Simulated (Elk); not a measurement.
# Turning relativity up and down in Tl (fcc type)

```
Tl
1.0
     0.00000    2.50638    2.50638
     2.50638    0.00000    2.50638
     2.50638    2.50638    0.00000
Tl
1
Direct
  0.00000 0.00000 0.00000
```

The cell is a prototype at a set volume, not relaxed; it needn't be the stable phase.

Level of theory: DFT with PBE, with spin–orbit coupling, in Elk 11.2.3 (with local patches); a Γ-centred 13×13×13 k mesh, Fermi–Dirac smearing of 0.082 eV, R·Kmax = 7.5, lmax = 8, sphere radii Tl 2.60 bohr, no spin polarisation. all-electron APW+lo with Dirac cores.

Elk adds spin–orbit coupling in a second variation, which leaves splittings of heavy p states low (gaps of thallium halides came out 0.2 eV above those of Dirac's equation). Elk's basis wasn't converged run by run.

The speed of light is multiplied by the factor in the first column at a fixed cell: 100 is the non-relativistic limit, and factors under 1 make relativity stronger than in nature. Core levels are depths below the Fermi level (valence top where gapped); d and s states are counted within 12 eV under the Fermi level. The bcc partner has the same volume and radius and a 14×14×14 mesh; energies are extrapolated to zero smearing.

```
c/c0  N(EF), interpolated DOS (states/eV/atom)  Tl 5s (eV)  Tl 4p splitting (eV)  filled s in the sphere (e)  E(fcc) − E(bcc) (meV/atom)  sphere electrons − Z, Tl
   1                                      0.68       126.7                111.69                           ?                        12.0                    -1.883
1.15                                      0.53       118.6                 78.39                        1.07                         4.9                    -1.952
 100                                         ?        99.6                  0.01                        0.80                       -18.0                    -2.141
```

Problem. What belongs in the row "1", column "filled s in the sphere (e)"?

Solution. 1.17.

Problem. Give the missing entry: row "100", column "N(EF), interpolated DOS (states/eV/atom)".

Solution. 0.42.

Problem. One more run gave N(EF), interpolated DOS (states/eV/atom) = 0.42, Tl 5s (eV) = 100.4, Tl 4p splitting (eV) = 3.42, filled s in the sphere (e) = 0.81, E(fcc) − E(bcc) (meV/atom) = -17.6, sphere electrons − Z, Tl = -2.132. By which factor was the speed of light scaled?

Solution. 5. The s level of the table deepens steadily as c falls, which places it among the rows.

Problem. How does the Tl 4p splitting scale with c?

Solution. From c/c0 = 1 to 1.15 it falls from 111.69 to 78.39 eV, a power of c^-2.53. First-order theory gives c^−2; the excess comes from higher orders in (Z/c)², which pull the p1/2 state in.

Run times: 8 timed runs behind this needed 82 s to 2 min of wall time each (median 98 s), on one thread of Intel Xeon 6975P-C (Granite Rapids). Launch command: `OMP_NUM_THREADS=1 elk`. The hosts were shared with other jobs.
